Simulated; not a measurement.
Cd2SeS (ordering on rocksalt): the band gap by level of theory

All numbers come from a plane-wave code. No magnetic order and no zero-point or thermal motion; the cell was built from a prototype and may be hypothetical.

The cell is an ordered 4-atom cell of Cd2SeS on the rocksalt lattice (R-3m); cell and atoms were relaxed with r2SCAN. Space group R-3m (No. 166), trigonal; conventional cell a = 3.939 Å, c = 19.296 Å, 21.61 Å³ an atom. S has 6 Cd at 2.75 Å; Se has 6 Cd at 2.82 Å; Cd has 3 S at 2.75 Å and 3 Se at 2.82 Å.

```cif
data_structure
_symmetry_space_group_name_H-M 'R-3m:H'
_symmetry_Int_Tables_number 166
_cell_length_a 3.9390
_cell_length_b 3.9390
_cell_length_c 19.2955
_cell_angle_alpha 90.000
_cell_angle_beta 90.000
_cell_angle_gamma 120.000
_cell_volume 259.27
loop_
_atom_site_label
_atom_site_type_symbol
_atom_site_symmetry_multiplicity
_atom_site_Wyckoff_symbol
_atom_site_fract_x
_atom_site_fract_y
_atom_site_fract_z
_atom_site_occupancy
S1 S 3 a 0.00000 0.00000 0.00000 1
Se1 Se 3 b 0.33333 0.66667 0.16667 1
Cd1 Cd 6 c 0.00000 0.00000 0.25300 1
```

Relaxed lattice by functional, symmetry kept:
```csv
functional,k mesh,a (Å),c (Å),volume (Å³/atom)
PBE,8×8×8,3.970,19.486,22.16
r2SCAN,8×8×8,3.939,19.296,21.61
```

On this one geometry the levels give:

| level | k mesh | gap (eV) | kind | edges | least direct gap (eV) | rough cost |
| --- | --- | --- | --- | --- | --- | --- |
| PBE | 8×8×8 | none (overlap 0.12) | – | – | – | 27 core-seconds |
| PBE+SOC | 8×8×8 | none (overlap 0.18) | – | – | – | 2.3 core-minutes |
| r2SCAN | 8×8×8 | 0.24 | indirect | Γ → F | 0.36 | 50 core-seconds |

All runs use a smearing of 0.02 eV.
Wave cutoffs: 420 eV, 500 eV (r2SCAN).
Points off the special ones are mesh points or PBE's searched band edges, reused at the other levels.
Costs come from shared machines and give only the order; PBE's includes the band path.

With r2SCAN the valence top lies at Γ and the conduction bottom at F, 0.24 eV higher; the smallest vertical gap, at F, is 0.36 eV. With PBE+SOC the bands overlap by 0.18 eV (counted from 1, band 62 peaks at Γ and band 63 bottoms out at S₂–F (0.90 of the way from S₂)): no gap.

The levels disagree on the kind of gap: indirect with r2SCAN; no gap with PBE, PBE+SOC.

Only the levels marked +SOC include spin-orbit coupling.

Where bands overlap the cell is a metal at that level, and these k meshes limit energies, forces and stress. Overlaps of a few tenths of an eV in semilocal functionals can be an artefact that a hybrid or GW lifts.
